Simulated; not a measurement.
input.yaml

```yaml
crystal:
  lattice:
    - [2.3713437493, 0.0, 0.0]
    - [0.0, 2.3713437493, 0.0]
    - [0.0, 0.0, 2.3713437493]
  atoms:
    - { symbol: Fe, position: [0.0, 0.0, 0.0], spin: 2.397 }
hamiltonian:
  xc: pbe
  pseudopotentials:
    kind: paw
    paw:
      Fe: "pseudopotentials/Fe.paw"
basis:
  ecutwfc: 420
  fft_grid_basis: typed
kpoints:
  mp_grid: { grid: [22, 22, 22], shift: [0, 0, 0] }
magnetization:
  spin_polarized: true
scf:
  occupations: { method: fermi_dirac, width: 0.05 }
```

and its output:

```
Engine: dft, x86_64-unknown-linux-gnu
Pseudopotentials: kind: paw
Pseudopotential: Fe, paw, valence charge 16, recommended cutoff 420 eV (normal) 
Functional definition: PBE
  parameter kappa = 0.804
  parameter beta = 0.06672455060314922
  exchange = pbe_x(kappa = kappa, mu = beta*pi^2/3)
  correlation = pbe_c(beta = beta)
Crystal: 1 atoms, lattice volume = 13.335 Å³
Basis set: ecut = 420 eV, 251 PW (Γ)
Bands: 14, of which v1, the nominal top of the filled ones, is band 8 counted from 1 (7 counted from 0)
Symmetry: 48 space group operations
Space group: Pm-3m (ITA 221), of the structure as read, at distance tolerance 2.4e-5 Å
Magnetic group: BNS 221.92 (UNI 1594), of the structure as read, at distance tolerance 2.4e-5 Å
k-points: 364 of 10648
Non-local potential: Fe, projectors of the file, l = 0: 3, l = 1: 2, l = 2: 3, l = 3: 1
PAW form: soft (Blöchl's): semilocal exchange-correlation on the pseudo side does not see the compensation charge
PAW one-centre angular grid: Fe, 590 points (default); XC on 64 Gauss nodes
Initial density: superposition of atomic densities (chi_scale 0.1, normalization cell)
Starting moments: Σ|m| = 2.397 μB on 1 of 1 site
Initial wavefunctions: pseudopotential atomic-orbital guess
Functional: x = pbe(κ = 0.804, μ = 0.2195149727645171), c = pbe(β = 0.06672455060314922)
SCF iter   1: F=—  HF=-4479.208040 eV  |F-HF|=—  |Δ(HF+E_count)|=         —  Δρ=7.86e-2 (↑2.22e-2 ↓7.86e-2)  dr2=5.61e-1  dr2_m=1.99e-1  M=2.442 μB ∫|m|=2.471 μB  β_m=0.30  ethr=3.10e-3  ⟨swp⟩=5.0  Hψ=49539  notcnv=0
Mixer restart at iter 1: flushing history
SCF iter   2: F=—  HF=-4479.124472 eV  |F-HF|=—  |Δ(HF+E_count)|=   8.36e-2  Δρ=4.86e-2 (↑3.00e-2 ↓4.86e-2)  dr2=2.82e-2  dr2_m=1.85e-1  M=2.508 μB ∫|m|=2.546 μB  β_m=0.47  ethr=3.10e-3  ⟨swp⟩=2.1  Hψ=19662  notcnv=0  defer=620
SCF iter   3: F=—  HF=-4479.469512 eV  |F-HF|=—  |Δ(HF+E_count)|=   3.45e-1  Δρ=2.04e-2 (↑2.04e-2 ↓2.02e-2)  dr2=1.05e-2  dr2_m=4.49e-2  M=2.484 μB ∫|m|=2.535 μB  β_m=0.69  ethr=1.77e-4  ⟨swp⟩=2.9  Hψ=18140  notcnv=0  defer=644
SCF iter   4: F=—  HF=-4479.680125 eV  |F-HF|=—  |Δ(HF+E_count)|=   2.11e-1  Δρ=1.08e-2 (↑1.08e-2 ↓5.70e-3)  dr2=1.53e-2  dr2_m=4.12e-3  M=2.438 μB ∫|m|=2.504 μB  β_m=0.84  ethr=6.54e-5  ⟨swp⟩=2.7  Hψ=19348  notcnv=0  defer=644
SCF iter   5: F=—  HF=-4479.712271 eV  |F-HF|=—  |Δ(HF+E_count)|=   3.21e-2  Δρ=1.16e-3 (↑7.40e-4 ↓1.16e-3)  dr2=7.75e-5  dr2_m=6.59e-5  M=2.396 μB ∫|m|=2.469 μB  β_m=0.91  ethr=6.54e-5  ⟨swp⟩=2.7  Hψ=21567  notcnv=0  defer=664
SCF iter   6: F=—  HF=-4479.712822 eV  |F-HF|=—  |Δ(HF+E_count)|=   5.51e-4  Δρ=3.76e-4 (↑3.76e-4 ↓1.42e-4)  dr2=8.92e-6  dr2_m=6.14e-6  M=2.391 μB ∫|m|=2.466 μB  β_m=0.92  ethr=4.85e-7  ⟨swp⟩=2.4  Hψ=15960  notcnv=0  defer=660
SCF iter   7: F=—  HF=-4479.712824 eV  |F-HF|=—  |Δ(HF+E_count)|=   1.89e-6  Δρ=1.03e-4 (↑3.96e-5 ↓1.03e-4)  dr2=5.94e-7  dr2_m=5.45e-7  M=2.391 μB ∫|m|=2.466 μB  β_m=0.96  ethr=5.57e-8  ⟨swp⟩=2.1  Hψ=13734  notcnv=0  defer=660
SCF iter   8: F=—  HF=-4479.712825 eV  |F-HF|=—  |Δ(HF+E_count)|=   1.50e-7  Δρ=1.05e-5 (↑1.05e-5 ↓2.73e-6)  dr2=1.36e-8  dr2_m=2.51e-9  M=2.391 μB ∫|m|=2.466 μB  β_m=0.93  ethr=3.71e-9  ⟨swp⟩=1.8  Hψ=12405  notcnv=0  defer=660
SCF iter   9: F=-4479.712825 eV  HF=-4479.712825 eV  |F-HF|=1.90e-10  |Δ(HF+E_count)|=   2.98e-9  Δρ=9.09e-7 (↑6.91e-7 ↓9.09e-7)  dr2=2.69e-10  dr2_m=6.04e-12  M=2.391 μB ∫|m|=2.466 μB  ethr=8.48e-11  ⟨swp⟩=1.1  Hψ=27137  notcnv=0
SCF 1 converged in 9 iterations: F = -4479.712825 eV  dr2 = 2.69e-10
SCF converged after 9 iterations
Magnetization: 2.3909 μB (9.1954 up, 6.8046 down)
Absolute magnetization: 2.4662 μB (∫|ρ↑−ρ↓|, with the PAW one-centre terms)
Spin contamination: 0.0329 ħ² per cell (⟨S²⟩ above its minimum at these occupations)
Per-site moments (μB) at R_I (Å): [(2.3674225956120263, 0.97817929658625)]
Free energy (F): -4479.712825 eV
Harris-Foulkes:  -4479.712825 eV  (|F-HF|=1.90e-10)
Internal energy: -4479.705528 eV  (E = F + TS)
E sigma→0 (E₀):  -4479.709176 eV
Entropy (-TS):   -0.007296 eV (-7.296 meV/atom)
Fermi energy:    15.443533 eV
--- Per-component energies (eV) ---
  E_band       = -260.999079
  E_kinetic    = 350.039762
  E_local      = -2342.034242  (includes V_loc(G=0)·N_el)
  E_nonlocal   = 221.874120
  E_hartree    = 981.303089
  E_xc         = -116.708055
  E_vxc        = -150.198170  (∫ρ·V_xc dr)
  E_paw        = -1368.858404  (= ΣΔE_a)
  E_vpaw       = -303.286494  (= ΣTr[D̂ρ^β])
  E_aug_tail   = 0.000801  (compensation charges beyond the density's cutoff)
  E_ewald      = -2205.322599
  E_smearing   = -0.007296  (= −TS)
  E_closure    = -0.000000  (closes the sum)
  Σ components = -4479.712825   (vs F -4479.712825, Δ=0.00e0)
```

Launched by

```sh
dft run input.yaml --threads 1 --pin off --max-ram 3584MiB --backend cpu --events-out ev --progress --plain --runs-dir out
```

On 1 thread of Intel(R) Xeon(R) Platinum 8259CL CPU @ 2.50GHz (Skylake/Cascade Lake) (shared host) this took about 13 s of wall time and 13 s of CPU time.
